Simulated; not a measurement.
# ZrS2 (P-6m2): further runs, part 2 of 2

Earlier steps stand in the parts before.

## (4) Single point, HSE06 form with a typed share of exact exchange

input

```
crystal:
  lattice:
    - [4.2754, 0.0, 0.0]
    - [-2.1377, 3.70261, 0.0]
    - [0.0, 0.0, 3.609]
  atoms:
    - { symbol: Zr, position: [0.66667, 0.33333, 0.5] }
    - { symbol: S, position: [0.0, 0.0, 0.5] }
    - { symbol: S, position: [0.33333, 0.66667, 0.0] }
hamiltonian:
  xc: { exchange: pbe, correlation: pbe, exx: { coeff: 0.25, omega: 0.4 } }
  pseudopotentials: { kind: paw }
kpoints:
  mp_grid: { grid: [4, 4, 4] }
scf:
  occupations: { method: fermi_dirac, width: 0.05 }
output:
  forces: true
  stress: true
  eigenvalues: true
```

Potentials or basis: built-in PAW.

Standard output:

```text
Warning: the atoms were moved onto the symmetric positions of the space group found under crystal.symmetry.tolerance 1.0e-5 (fractional; no operation is sought that the atoms, as they stand in a round, miss by more than twice it, and no atom is moved by as much as it), and the run uses the moved positions. Before a round's move an operation carried an atom to 4.28e-5 Å from where it should land, the largest such distance. Atom 0 (counting from 0) moved farthest, by 2.47e-5 Å; the longest move in fractions of the cell, of whichever atom, is 0.47 of the tolerance, in 1 round. To run the atoms as typed, lower crystal.symmetry.tolerance until the operations that they miss are no longer found, or set crystal.symmetry.detect: false (a key that needs symmetry detection or time reversal refuses this as the deck is read). The positions used, in the order of the run's atom list: position: [0.6666666666666666, 0.3333333333333333, 0.5]; position: [0.0, 0.0, 0.5]; position: [0.3333333333333333, 0.6666666666666666, 0.0]; The lattice was moved too: crystal.lattice keeps the space group found at crystal.symmetry.tolerance 1.0e-5 only nearly: the operation that it misses by the most changes a squared length by the fraction 2.33e-6. The run uses the lattice that is a stretch of the typed one, with no rotation, onto the one that keeps every operation to a double's rounding (on a very oblique basis the stretch itself rounds by more); the deck's lattice vector that moved farthest moved by 2.88e-6 Å. To run the lattice as typed, set crystal.symmetry.tolerance under 2.33e-6, the least fraction by which an operation that the lattice misses changes a squared length (the same key also sets how far an atom may lie from its image, so lowering it can lose operations that the atoms keep only within it), or set crystal.symmetry.detect: false, as for the atoms. crystal.lattice made exact, in Å and degrees: [[4.275402880205171, 0.0, 0.0], [-2.1377014401025853, 3.702607505670835, 0.0], [0.0, 0.0, 3.609]]. Pasted over the deck's crystal.lattice, beside positions in fractional coordinates, it runs the same cell (given as lengths and angles, that cell in the form's own orientation, a rigid turn of the misfit's size from the one run here, for which a checkpoint.post_process_only pass over this run's state can be refused: where this run relaxes nothing, give such a pass this deck's own crystal.lattice, as typed; behind a relaxation, as crystal.lattice, the state's own cell, identity.cell in its checkpoint.json), and a matrix so pasted ends this notice, except on a very skew basis of the lattice, where the rounding of the pasted numbers themselves can read as a misfit: the cell is then moved again, and that move is told again. The lattice as run is in this notice's lattice.as_run_ang field (Run.prep()["deck_notices"] in Python, the deck_notice line of an events file, deck_notices of dft run --dry-run=json, or deck_notices in record.json in the deck's checkpoint.write directory).
Warning: output.stress: scf.convergence.dr2_threshold = 1e-7 eV (the SCF's general default) is looser than the 3e-10 eV advised for a printed stress (1e-10 eV for each atom of the cell: 3). What an SCF threshold leaves in a stress goes as its square root, and in the free energy as the threshold itself, and one threshold admits the most on a small cell: of the crystals measured, under no hybrid functional and no lock of the moments, on runs that ended without the residual-converged pass, on stresses that held no estimate of that error, the worst erred by over 100 MPa in a component at 1e-7 eV an atom and by under 5 at 1e-10. Set scf.convergence.dr2_threshold to 3e-10 eV or tighter. The threshold is an SCF's pass mark: one that does not reach it within its budget of iterations ends unconverged, or closes short of it on a stop that the run arms, and scf.convergence.dr2_threshold's page says what that costs each kind of run
Warning: output.stress: scf.exx.energy_threshold = 1e-6 eV is looser than the 3e-8 eV advised for a stress under a hybrid functional (1e-8 eV for each atom of the cell: 3). Every SCF of the exchange loop can meet its threshold on dr2 while the loop round them stops early: no threshold on dr2 bounds what that leaves in the stress. Set scf.exx.energy_threshold to 3e-8 eV or tighter. The threshold is the loop's pass mark: a loop that does not reach it within its budget of cycles ends unconverged, and scf.exx.energy_threshold's page has the law
GPUs: using 1 of 1 available (devices: 1).
Engine: dft, x86_64-unknown-linux-gnu
Pseudopotentials: kind: paw
Pseudopotential: Zr, paw, valence charge 12, recommended cutoff 420 eV (normal), Zr.paw
Pseudopotential: S, paw, valence charge 6, recommended cutoff 420 eV (normal), S.paw
Functional definition: unnamed
  parameter a_1 = 0.25
  parameter omega_1 = 0.4/angstrom
  exchange = pbe_x + (-a_1)*pbe_x_sr(omega_1) + a_1*exact_x_sr(omega_1)
  correlation = pbe_c
device memory: the entry about to start is reckoned to put 0.5 GiB on a device that reports 53.5 GiB free (of which the cap on the GPU budget leaves the run 18.0 GiB)
GPU FFT provider: cuFFT
GPU libraries: cuBLAS 13.8.2, cuFFT 12.4.0, cuSOLVER 12.3.4
Crystal: 3 atoms, lattice volume = 57.131 Å³
Basis set: ecut = 420 eV, 1123 PW (Γ), exchange–correlation on 60×60×50 points (8 copies of the dense FFT grid, shifted against one another)
Bands: 16, of which v1, the nominal top of the filled ones, is band 12 counted from 1 (11 counted from 0)
Symmetry: 12 space group operations
Space group: P-6m2 (ITA 187), of the structure as read, at distance tolerance 3.9e-5 Å
k-points: 12 of 64 (time reversal used)
Non-local potential: Zr, projectors of the file, l = 0: 3, l = 1: 2, l = 2: 2, l = 3: 2
Non-local potential: S, projectors of the file, l = 0: 2, l = 1: 2, l = 2: 2
PAW form: soft (Blöchl's): semilocal exchange-correlation on the pseudo side does not see the compensation charge
PAW frozen core: Zr, regenerated for the run's functional, and the local potential with it (the file was generated under x = pbe(κ = 0.804, μ = 0.2195149727645171), c = pbe(β = 0.06672455060314922))
PAW frozen core: S, regenerated for the run's functional, and the local potential with it (the file was generated under x = pbe(κ = 0.804, μ = 0.2195149727645171), c = pbe(β = 0.06672455060314922))
PAW one-centre angular grid: Zr, 590 points (default); XC on 64 Gauss nodes
PAW one-centre angular grid: S, 110 points (default); XC on 64 Gauss nodes
Initial density: superposition of atomic densities (neutral atoms: chi_scale 0, normalization atom), corrected by the library's trained network
[... 46 lines left out ...]
SCF iter   3: F=—  HF=-5994.359042 eV  |F-HF|=—  |Δ(HF+E_count)|=   1.05e-7  Δρ=7.92e-6  dr2=3.24e-8  ethr=1.62e-9  ⟨swp⟩=3.0  Hψ=396  notcnv=0
SCF iter   4: F=—  HF=-5994.359042 eV  |F-HF|=—  |Δ(HF+E_count)|=   1.88e-7  Δρ=5.47e-6  dr2=2.32e-8  ethr=5.64e-11  ⟨swp⟩=5.2  Hψ=664  notcnv=0
SCF iter   5: F=-5994.359042 eV  HF=-5994.359042 eV  |F-HF|=3.37e-10  |Δ(HF+E_count)|=   7.11e-9  Δρ=8.64e-7  dr2=8.69e-10  ethr=5.64e-11  ⟨swp⟩=3.1  Hψ=418  notcnv=0
SCF 3 converged in 5 iterations: F = -5994.359042 eV  dr2 = 8.69e-10
  Residual-converged pass: ⟨swp⟩=3.0  Hψ=408  notcnv=0  max |occ|·‖R‖ = 2.4e-6 eV (tolerance 2.4e-6 eV)  dr2=8.47e-10  dr2_onsite=1.21e-11  max |Δocc| = 1.2e-13
hybrid outer 2: dexx = +2.354e-7 eV, tail = 3.45e-9 eV, Δε = 1.66e-3 eV (about 3.31e-5 eV left of the loop's levels)
hybrid SCF converged: 2 outer / 11 inner (+7 warm-up), last move |dexx| = 2.35e-7 eV, tail = 3.45e-9 eV
Stability not checked: this state was not tested for a lower state beside it, because the functional holds exact exchange (a hybrid, or Hartree-Fock), whose exchange loop this test does not read (fock_operator; see scf.lower_state_search)
Free energy (F): -5994.359042 eV
Frozen-core exchange: fock
Harris-Foulkes:  -5994.359042 eV  (|F-HF|=3.37e-10)
Internal energy: -5994.355465 eV  (E = F + TS)
E sigma→0 (E₀):  -5994.357254 eV
Entropy (-TS):   -0.003577 eV (-1.192 meV/atom)
Fermi energy:    10.543496 eV
--- Per-component energies (eV) ---
  E_band       = -130.424213
  E_kinetic    = 544.694621
  E_local      = -873.510744  (includes V_loc(G=0)·N_el)
  E_nonlocal   = 134.384734
  E_hartree    = 273.305069
  E_xc         = -295.657586
  E_vxc        = -301.592376  (∫ρ·V_xc dr)
  E_exx        = -45.718190  (= α·E_x^exact, valence–valence)
  E_paw        = -4171.802648  (= ΣΔE_a)
  E_vpaw       = -89.574723  (= ΣTr[D̂ρ^β])
  E_aug_tail   = 0.000026  (compensation charges beyond the density's cutoff)
  E_ewald      = -1559.474213
  E_core_change = -0.576536  (= ΣΔE_core)
  E_smearing   = -0.003577  (= −TS)
  E_closure    = 0.000001  (closes the sum)
  Σ components = -5994.359042   (vs F -5994.359042, Δ=0.00e0)
--- Forces (eV/Å), atoms counted from 1 ---
  atom   1  Zr    -0.00000000    -0.00000000    -0.00000000
  atom   2  S      0.00000000     0.00000000     0.00000000
  atom   3  S     -0.00000000    -0.00000000    -0.00000000
  max |Σ_I F_I| component: 2.41e-16 eV/Å
--- Stress (GPa, compression-positive) ---
       -2.994406       0.000000      -0.000000
        0.000000      -2.994406      -0.000000
       -0.000000      -0.000000       1.142260
  P = ⅓ Tr σ = -1.6155 GPa (-16.155 kbar)
--- Band table (eV; the first three rows and the last of 12) ---
  k-point 0: bands = ["-42.6271", "-19.2628", "-19.2628", "-19.2311", "-5.4069", "-1.5678", "4.6851", "4.6851", "7.1813", "9.0447", "9.0447", "9.5128", "11.3086", "12.4338", "12.4338", "15.3759"]
  k-point 1: bands = ["-42.6216", "-19.3185", "-19.2533", "-19.2533", "-4.8887", "-2.0522", "5.0698", "5.0698", "6.5977", "8.3648", "8.3648", "9.4558", "11.2362", "12.0968", "12.0968", "15.6826"]
  k-point 2: bands = ["-42.6160", "-19.4044", "-19.2439", "-19.2439", "-3.8830", "-3.0752", "5.6187", "5.6187", "6.9553", "7.5533", "7.6429", "7.6429", "11.4639", "11.4639", "13.8937", "15.6788"]
  k-point 11: bands = ["-42.6125", "-19.3900", "-19.3268", "-19.2794", "-3.2123", "-2.8900", "4.3038", "4.3939", "6.2052", "6.9015", "8.4871", "9.7978", "12.4370", "13.1708", "13.8785", "14.1956"]
```

It took 17 s on 1 × NVIDIA H100 80GB HBM3 with 2 threads of AMD EPYC 7R13 (Zen 3), shared host; peak memory 1.6 GiB.

What came out:

```
Free energy            : -5994.3590 eV
Pressure               : -1.6 GPa
Band gap on the k mesh : 0.30 eV, direct
```

Caveat: the k mesh is coarse (spacing up to 0.44 Å⁻¹), so the values aren't converged, least of all with exact exchange; the PAW data sets come from PBE, with cores solved anew for the run's functional, which leaves a small shift of forces and pressure; the thresholds are loose for stress. A k mesh can miss the band edges.

## (5) Single point, HSE06 form with a typed share of exact exchange

Edit input of step 4 so:

```diff
@@ -10,3 +10,3 @@
 hamiltonian:
-  xc: { exchange: pbe, correlation: pbe, exx: { coeff: 0.25, omega: 0.4 } }
+  xc: { exchange: pbe, correlation: pbe, exx: { coeff: 0.25, omega: 0.6 } }
   pseudopotentials: { kind: paw }
@@ -20 +20,5 @@
   eigenvalues: true
+  write_density: true
+  write_potential: true
+  elf: true
+  volumetric_format: npy
```

It took 18 s on 1 × NVIDIA H100 80GB HBM3 with 2 threads of AMD EPYC 7R13 (Zen 3), shared host; peak memory 1.6 GiB.

It converged, with:

```yaml
Free_energy: -5994.2750 eV
Pressure: -1.1 GPa
```

Stress tensor (GPa, compression positive):
```
-2.08  0.00  0.00
 0.00 -2.08  0.00
 0.00  0.00  0.85
```

Levels at points of the mesh, in eV from the Fermi level:
| k point | band 8 | band 9 | band 10 | band 11 | band 12 | band 13 | band 14 | band 15 | band 16 |
| --- | --- | --- | --- | --- | --- | --- | --- | --- | --- |
| (0.00, 0.00, 0.00) | -5.67 | -3.21 | -1.39 | -1.39 | -1.05 | 0.80 | 1.79 | 1.79 | 4.69 |
| (0.00, 0.00, -0.50) | -4.75 | -3.45 | -2.86 | -2.77 | -2.77 | 0.84 | 0.84 | 3.23 | 5.01 |
| (0.00, -0.50, 0.00) | -4.78 | -3.14 | -3.02 | -1.85 | -0.98 | 1.21 | 1.38 | 1.48 | 3.75 |
| (0.00, -0.50, -0.50) | -5.80 | -3.69 | -3.53 | -2.04 | -0.91 | 1.72 | 2.69 | 3.04 | 3.32 |

Caveat: the k mesh is coarse (spacing up to 0.44 Å⁻¹), so the values aren't converged, least of all with exact exchange; the PAW data sets come from PBE, with cores solved anew for the run's functional, which leaves a small shift of forces and pressure; the thresholds are loose for stress.

## (6) Summary

```csv
screening (1/Å),gap on the mesh (eV),pressure (GPa)
0.2,0.55,-2.2
0.3,0.40,-1.9
0.4,0.30,-1.6
0.6,-,-1.1
```

Alike in all rows: task single point; level HSE06 form with a typed share of exact exchange; potentials or basis built-in PAW; no spin polarisation; cell as given; k mesh 4 × 4 × 4; cutoff (eV) 420; smearing fermi-dirac 0.05 eV; the mesh is coarse, so values aren't converged.

Caveats: all runs use coarse meshes; the PAW data sets come from PBE, with cores solved anew for the run's functional, which leaves a small shift of forces and pressure; the thresholds are loose for stress.

Total energies depend on the potentials used, so only differences within one code and one set of settings carry meaning.
